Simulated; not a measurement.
Sc2BSb3: a bulk modulus from differences

It was reached by relaxing an invented guess, and it needn't be the stable form of this composition.

Level of theory: DFT PBE, scalar-relativistic, plane waves, PAW. The final run on the 6-atom cell used 420 eV, a Γ-centred 12×12×4 mesh, 0.10 eV smearing and no spin polarisation.

Space group P3m1 (No. 156). a = 3.917 Å, b = 3.917 Å, c = 10.404 Å, α = 90.00°, β = 90.00°, γ = 120.00°
| atom | site | symmetry | x | y | z |
| --- | --- | --- | --- | --- | --- |
| Sc | 1b | 3m. | 0.3333 | 0.6667 | 0.8329 |
| Sc | 1c | 3m. | 0.6667 | 0.3333 | 0.1743 |
| B | 1b | 3m. | 0.3333 | 0.6667 | 0.5711 |
| Sb | 1b | 3m. | 0.3333 | 0.6667 | 0.3545 |
| Sb | 1c | 3m. | 0.6667 | 0.3333 | 0.6429 |
| Sb | 1a | 3m. | 0.0000 | 0.0000 | 0.0043 |

The cell was set to several volumes, with shape and atoms relaxed at each where symmetry leaves them free. Pressure is positive in compression, and energies count from the lowest row. No row has a gap on its mesh.

| row | V (Å³/atom) | P (GPa) | ΔE (meV/atom) |
| --- | --- | --- | --- |
| 1 | 20.279 | 10.88 | 83.1 |
| 2 | 20.970 | 7.45 | 43.9 |
| 3 | 21.661 | ? | ? |
| 4 | 22.352 | 2.05 | 4.2 |
| 5 | 23.044 | -0.01 | 0.0 |
| 6 | 23.735 | -1.77 | 4.0 |
| 7 | 24.426 | -3.25 | 14.9 |
| 8 | 25.348 | -4.84 | 38.4 |

**Question.** Find B = −V·ΔP/ΔV from rows 4 and 6 and from rows 1 and 2, and from the two its slope B′ and its value B0 at zero pressure.

**Answer.** Rows 4 and 6 give −(22.352 + 23.735)/2 × (-1.77 − (2.05))/(23.735 − 22.352) = 63.6 GPa at a mean pressure of 0.14 GPa. Rows 1 and 2 give −(20.279 + 20.970)/2 × (7.45 − (10.88))/(20.970 − 20.279) = 102.4 GPa at a mean pressure of 9.17 GPa. So B′ = (102.4 − 63.6)/(9.17 − (0.14)) = 4.30 and B0 = 63.6 − 4.30 × (0.14) = 63.0 GPa. A third-order Birch–Murnaghan fit to all the energies gives B0 = 63.5 GPa and B′ = 4.6.

**Question.** Estimate the pressure and energy of row 3.

**Answer.** From row 5, V0 = 23.044 × (1 + (-0.01)/63.0) = 23.040 Å³/atom. Murnaghan's form P = (B0/B′)·[(V0/V)^B′ − 1] gives (63.0/4.30) × [(23.040/21.661)^4.30 − 1] = 4.45 GPa; the computed pressure is 4.53 GPa, so the estimate is off by -0.08 GPa. The work of compression from row 4, with the mean of the two pressures, gives ΔE = 4.2 + (4.45 + 2.05)/2 × (22.352 − 21.661)/160.2 × 1000 = 18.2 meV/atom (1 eV/Å³ = 160.2 GPa); the computed value is 18.3 meV/atom.

These runs have no spin–orbit coupling, which can matter for Sb. All volumes keep the k mesh of the relaxed cell. A later test with randomly moved atoms came back to the same energy, though modes that don't fit the test's cell weren't probed.

Wall times with 6 atoms in the input, where recorded: PBE cell relaxation (2 runs), 12 to 89 s each; PBE fixed-volume relaxation (7 runs), 62 to 86 s each. They ran on one thread of AMD EPYC 9R45 (Zen 5). Launch command: `dft run input.yaml --threads 1 --pin off --max-ram 2560MiB --backend cpu --events-out ev --progress --plain --runs-dir out`. This isn't a like-for-like benchmark. The hosts were shared with other jobs. The program was a development build.
